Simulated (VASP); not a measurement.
Here is a VASP 6.6.1 calculation.

INCAR

```
  PREC = Accurate
  ENCUT = 520
  EDIFF = 1E-7
  ISMEAR = 0
  SIGMA = 0.1
  LREAL = False
  LASPH = True
  NELM = 100
  ALGO = Fast
  ISIF = 2
  LWAVE = False
  LCHARG = False
  LDIPOL = True
  IDIPOL = 3
  DIPOL = 0.5 0.5 0.480
  GGA = PE
  IVDW = 12
  NBANDS = 17
```

File KPOINTS:

```
Automatic mesh
0
Gamma
  12 12 1
```

The input POSCAR:

```
LiSe
1.0
    3.3134800430      0.0000000000      0.0000000000
    0.0000000000      3.3134800430      0.0000000000
    0.0000000000      0.0000000000     31.2651326320
Li Se
2 2
Direct
    0.0000000000      0.0000000000      0.4797676753
    0.5000000000      0.5000000000      0.4797676753
    0.0000000000      0.5000000000      0.5394598307
    0.5000000000      0.0000000000      0.4200755198
```

Potentials or basis: VASP PAW PBE potentials, release 64 (Li_sv, Se).

Launch:

```console
$ cat potpaw_PBE.64/Li_sv/POTCAR potpaw_PBE.64/Se/POTCAR > POTCAR
$ mpirun -np 1 vasp_std > vasp.out
```

Predict the dispersion energy per atom.

-0.231 eV.

What does it give for the band gap on the k mesh?

None (metal or under the smearing width).

Predict the largest force.

0.015 eV/Å.

Forces in eV/Å, atoms in the order of the input:
```
Li   0.000  0.000  0.000
Li   0.000  0.000  0.000
Se   0.000  0.000  0.015
Se   0.000  0.000 -0.015
```

Cost: the PBE+D3(BJ) single point behind this (4 atoms in its input) took 3.3 min of wall time on one MPI rank of Intel Xeon 6975P-C (Granite Rapids). The host was shared, so the time is rough.
